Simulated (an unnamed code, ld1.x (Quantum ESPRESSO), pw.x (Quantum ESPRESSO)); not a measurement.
**Equation-of-state test of one TM potential (Au)**

ld1.x (Quantum ESPRESSO) 7.5 input, shortened:

```
&input
   title='Au', zed=79., rel=1, dft='PBE', iswitch=3,
   config='[Xe] 4f14 5d10 6s0 6p1'
 /
 &inputp
   pseudotype=2, tm=.true., lloc=0,
   nlcc=.true., rcore=1.35
 /
3
6P  2  1   1.00   0.00  2.40  2.40  0.0
5D  3  2  10.00   0.00  1.40  1.40  0.0
6S  1  0   0.00   0.00  1.95  1.95  0.0
 &test
   configts(1)='5d10 6s0 6p1'
 /
```

Atomic tests: cutoffs needed: 55 Ry and 90 Ry (the cutoffs (Ry, on a coarse ladder) from which the occupation-weighted sum of valence levels, in a spherical-Bessel basis at the reference potential, stays within 10 and 1 mRy of its value at 400 Ry); ghost test: no extra level below or beside the all-electron valence levels (p, d, s, f tested) (spherical-Bessel basis up to 400 Ry, 20 bohr box); largest excitation error: -993 meV (all-electron minus pseudo) for 5d7 6s0 6p0, out of 7 test configurations.

Crystal test: sc Au in pw.x 7.5, no spin, 12³ k-points, Fermi–Dirac smearing 0.01 Ry, cutoffs 110/440 Ry. The lattice is a test structure that the element need not adopt, and mesh and smearing are coarse.

pw.x input:

```
&control
  calculation='scf', prefix='x', pseudo_dir='./', outdir='./tmp', tstress=.true., disk_io='none'
/
&system
  ibrav=0, nat=1, ntyp=1, ecutwfc=110, ecutrho=440, nbnd=13,
  occupations='smearing', smearing='fd', degauss=0.01
/
&electrons
  conv_thr=1e-09, mixing_beta=0.4, electron_maxstep=70
/
ATOMIC_SPECIES
Au 1.0 Au.UPF
CELL_PARAMETERS angstrom
  2.74982919 0.00000000 0.00000000
  0.00000000 2.74982919 0.00000000
  0.00000000 0.00000000 2.74982919
ATOMIC_POSITIONS crystal
Au 0.0000 0.0000 0.0000
K_POINTS automatic
12 12 12 0 0 0
```

```bash
pw.x < Au.scf.in > Au.scf.out
```

Question: How does the run end?

Answer: It converges; the pressure is 2.98 GPa against -0.30 GPa from all-electron LAPW. This is a poor potential for the solid. The log shows:

```
     number of electrons       =        11.00
     number of Kohn-Sham states=           13
     kinetic-energy cutoff     =     110.0000  Ry
     charge density cutoff     =     440.0000  Ry
     scf convergence threshold =      1.0E-09
     Exchange-correlation= PBE
     number of k points=    84  Fermi-Dirac smearing, width (Ry)=  0.0100
     iteration #  1     ecut=   110.00 Ry     beta= 0.40
     total energy              =     -77.78315967 Ry
     estimated scf accuracy    <       0.13349294 Ry
     iteration #  2     ecut=   110.00 Ry     beta= 0.40
     total energy              =     -77.80918930 Ry
     estimated scf accuracy    <       0.00108186 Ry
     iteration #  3     ecut=   110.00 Ry     beta= 0.40
     total energy              =     -77.80940080 Ry
     estimated scf accuracy    <       0.00039760 Ry
     iteration #  4     ecut=   110.00 Ry     beta= 0.40
     total energy              =     -77.80941650 Ry
     estimated scf accuracy    <       0.00000049 Ry
     iteration #  5     ecut=   110.00 Ry     beta= 0.40
     total energy              =     -77.80941681 Ry
     estimated scf accuracy    <       0.00000016 Ry
     iteration #  6     ecut=   110.00 Ry     beta= 0.40
     total energy              =     -77.80941685 Ry
     estimated scf accuracy    <       0.00000001 Ry
     iteration #  7     ecut=   110.00 Ry     beta= 0.40
     the Fermi energy is    11.5917 ev
!    total energy              =     -77.80941685 Ry
     estimated scf accuracy    <          7.5E-10 Ry
     smearing contrib. (-TS)   =      -0.00141704 Ry
     The total energy is F=E-TS. E is the sum of the following terms:
     one-electron contribution =       1.80138346 Ry
     hartree contribution      =      10.44165688 Ry
     xc contribution           =     -23.98387721 Ry
     ewald contribution        =     -66.06716295 Ry
     convergence has been achieved in   7 iterations
          total   stress  (Ry/bohr**3)                   (kbar)     P=       29.79
     Message from routine punch:
     Nothing written, as per user request (disk_io='none')
```

Time and hardware: one of the runs behind this needed 1.5 s (wall time) on one thread of Arm Neoverse V2. The machine was shared with other jobs, which can slow a run.
